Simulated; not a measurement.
Here is an unrelaxed guess for TeO3.

```xyz
4
Lattice="-2.0559 2.0559 5.0414 2.0559 -2.0559 5.0414 2.0559 2.0559 -5.0414" Properties=species:S:1:pos:R:3 pbc="T T T"
Te    0.0000    0.0000    0.4050
O     0.0000    0.0000    2.4314
O     2.0559    0.0000    0.0000
O     0.0000    2.0559    0.0000
```

Theory: DFT PBE+D3(BJ), scalar-relativistic, plane waves, PAW. Cutoff 420 eV; k points 6×6×6 on the computed 4-atom cell (Γ-centred); Gaussian smearing, width 0.10 eV; no spin polarisation.

The zero of energy is the elements' standard structures at the same level (O₂ as a molecule); no fitted shifts are applied.

Question: What does a single point on this coarse mesh give?

Answer: The pressure is -13.8 GPa (the mean over three directions, positive in compression), the largest force is 3.56 eV/Å, and the energy is −0.08 eV/atom against the elements. The shortest distance is 2.03 Å.

Question: How much does it gain on relaxing, and where does it end?

Answer: Relaxing gains about 0.36 eV/atom (the start's value is from the coarse mesh, so the gain is rough) in 18 ionic steps and ends at −0.44 eV/atom on the finer mesh. The symmetry stays I4mm (No. 107). The volume per atom shrinks by 19.5 %, from 21.3 to 17.2 Å³. The shortest distance goes from 2.03 Å (Te–O) to 1.78 Å (Te–O). The ratio c/a of the conventional cell changes by a factor of 1.14. Conventional cell: a = 3.665 Å, c = 10.215 Å. Around Te lie 1 O at 1.78 Å and 4 O at 1.97 Å; around O on a site of symmetry 4mm lies 1 Te at 1.78 Å; around O on a site of symmetry 2mm lie 2 Te at 1.97 Å.

The last run used an 18×18×18 mesh for its 4-atom cell and Gaussian smearing of 0.10 eV. Spin–orbit coupling, which can matter for Te, is left out. The relaxation can't lower the symmetry of the start. A structure relaxed within its symmetry needn't be a true minimum.

Wall times with 4 atoms in the input, where recorded: PBE+D3(BJ) single point, 15 s; PBE+D3(BJ) cell relaxation (2 runs), 3 to 23 min each. They ran on one thread of Intel Xeon at 2.5 GHz (Skylake/Cascade Lake). Launch command: `dft run input.yaml --threads 1 --pin off --max-ram 2560MiB --backend cpu --events-out ev --progress --plain --runs-dir out`. This isn't a like-for-like benchmark. The hosts were shared with other jobs. The program was a development build.
